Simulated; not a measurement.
An input:

```yaml
crystal:
  lattice:
    - [-1.4243177237, 1.4243177237, 1.4243177237]
    - [1.4243177237, -1.4243177237, 1.4243177237]
    - [1.4243177237, 1.4243177237, -1.4243177237]
  atoms:
    - { symbol: Cr, position: [0.0, 0.0, 0.0] }
hamiltonian:
  xc: pbe
  pseudopotentials:
    kind: paw
    paw:
      Cr: "pseudopotentials/Cr.paw"
basis:
  ecutwfc: 350
  fft_grid_basis: typed
kpoints:
  mp_grid: { grid: [15, 15, 15], shift: [0, 0, 0] }
magnetization:
  spin_polarized: false
scf:
  occupations: { method: fermi_dirac, width: 0.1 }
  lower_state_search: "off"
output:
  stress: true
  write_density: true
  write_potential: true
  elf: true
  volumetric_format: npy
```

and its output:

```
Warning: basis.ecutwfc = 350 eV is below the records' recommended 420 eV, and the density's cutoff is lower with it unless basis.ecutrho_ratio is high enough to keep the records' density cutoff: compare with a run at a higher cutoff
Engine: dft, x86_64-unknown-linux-gnu
Pseudopotentials: kind: paw
Pseudopotential: Cr, paw, valence charge 14, recommended cutoff 420 eV (normal) 
Functional definition: PBE
  parameter kappa = 0.804
  parameter beta = 0.06672455060314922
  exchange = pbe_x(kappa = kappa, mu = beta*pi^2/3)
  correlation = pbe_c(beta = beta)
Crystal: 1 atoms, lattice volume = 11.558 Å³
Basis set: ecut = 350 eV, 177 PW (Γ)
Bands: 11, of which v1, the nominal top of the filled ones, is band 7 counted from 1 (6 counted from 0)
Symmetry: 48 space group operations
Space group: Im-3m (ITA 229), of the structure as read, at distance tolerance 2.3e-5 Å
k-points: 120 of 3375
Non-local potential: Cr, projectors of the file, l = 0: 3, l = 1: 2, l = 2: 3, l = 3: 1
PAW form: soft (Blöchl's): semilocal exchange-correlation on the pseudo side does not see the compensation charge
PAW one-centre angular grid: Cr, 590 points (default); XC on 64 Gauss nodes
Initial density: superposition of atomic densities (neutral atoms: chi_scale 0, normalization atom), corrected by the library's trained network
Initial wavefunctions: pseudopotential atomic-orbital guess
Functional: x = pbe(κ = 0.804, μ = 0.2195149727645171), c = pbe(β = 0.06672455060314922)
SCF iter   1: F=—  HF=-3377.722978 eV  |F-HF|=—  |Δ(HF+E_count)|=         —  Δρ=2.43e-3  dr2=1.29e-4  ethr=1.77e-3  ⟨swp⟩=4.0  Hψ=6377  notcnv=0
SCF iter   2: F=—  HF=-3377.723079 eV  |F-HF|=—  |Δ(HF+E_count)|=   1.02e-4  Δρ=1.66e-3  dr2=1.38e-4  ethr=9.24e-7  ⟨swp⟩=2.5  Hψ=3104  notcnv=0
SCF iter   3: F=—  HF=-3377.723250 eV  |F-HF|=—  |Δ(HF+E_count)|=   1.71e-4  Δρ=2.07e-3  dr2=3.60e-4  ethr=9.24e-7  ⟨swp⟩=2.1  Hψ=2127  notcnv=0
SCF iter   4: F=—  HF=-3377.723139 eV  |F-HF|=—  |Δ(HF+E_count)|=   1.12e-4  Δρ=5.82e-5  dr2=1.87e-7  ethr=9.24e-7  ⟨swp⟩=2.1  Hψ=2083  notcnv=0
SCF iter   5: F=—  HF=-3377.723138 eV  |F-HF|=—  |Δ(HF+E_count)|=   7.87e-7  Δρ=1.19e-5  dr2=6.56e-9  ethr=1.34e-9  ⟨swp⟩=2.2  Hψ=1944  notcnv=0
SCF iter   6: F=-3377.723138 eV  HF=-3377.723138 eV  |F-HF|=6.37e-12  |Δ(HF+E_count)|=  4.46e-10  Δρ=8.46e-7  dr2=1.98e-11  ethr=4.68e-11  ⟨swp⟩=3.9  Hψ=5836  notcnv=0
SCF 1 converged in 6 iterations: F = -3377.723138 eV  dr2 = 1.98e-11
SCF converged after 6 iterations
Free energy (F): -3377.723138 eV
Harris-Foulkes:  -3377.723138 eV  (|F-HF|=6.37e-12)
Internal energy: -3377.695142 eV  (E = F + TS)
E sigma→0 (E₀):  -3377.709140 eV
Entropy (-TS):   -0.027996 eV (-27.996 meV/atom)
Fermi energy:    19.424337 eV
--- Per-component energies (eV) ---
  E_band       = -144.722052
  E_kinetic    = 343.564464
  E_local      = -1175.671502  (includes V_loc(G=0)·N_el)
  E_nonlocal   = 78.918508
  E_hartree    = 513.797775
  E_xc         = -140.262819
  E_vxc        = -178.974720  (∫ρ·V_xc dr)
  E_paw        = -1195.228734  (= ΣΔE_a)
  E_vpaw       = -240.155399  (= ΣTr[D̂ρ^β])
  E_aug_tail   = 0.001146  (compensation charges beyond the density's cutoff)
  E_ewald      = -1802.813979
  E_smearing   = -0.027996  (= −TS)
  E_closure    = 0.000000  (closes the sum)
  Σ components = -3377.723138   (vs F -3377.723138, Δ=0.00e0)
--- Stress (GPa, compression-positive) ---
       -0.092906       0.000000       0.000000
       -0.000000      -0.092906      -0.000000
       -0.000000      -0.000000      -0.092906
  P = ⅓ Tr σ = -0.0929 GPa (-0.929 kbar)
--- Band table (eV; the first three rows and the last of 120) ---
  k-point 0: bands = ["-52.4766", "-23.2528", "-23.2528", "-23.2528", "11.5300", "18.5167", "18.5167", "18.5167", "20.5841", "20.5841", "41.7046"]
  k-point 1: bands = ["-52.4678", "-23.2942", "-23.2656", "-23.2530", "11.7250", "18.4411", "18.5040", "18.6499", "20.5001", "20.5902", "41.2127"]
  k-point 2: bands = ["-52.4426", "-23.4103", "-23.3015", "-23.2536", "12.2857", "18.2326", "18.4377", "19.0377", "20.3264", "20.6134", "39.8788"]
  k-point 119: bands = ["-52.1284", "-23.8852", "-23.8775", "-23.8775", "15.1482", "15.1538", "21.7690", "21.7690", "21.8601", "29.5243", "30.2416"]
```

Command:

```sh
dft run input.yaml --threads 1 --pin off --max-ram 3584MiB --backend cpu --events-out ev --progress --plain --runs-dir out
```

On 1 thread of Intel(R) Xeon(R) Platinum 8259CL CPU @ 2.50GHz (Skylake/Cascade Lake) (shared host) this took about 2 s of wall time and 2 s of CPU time.
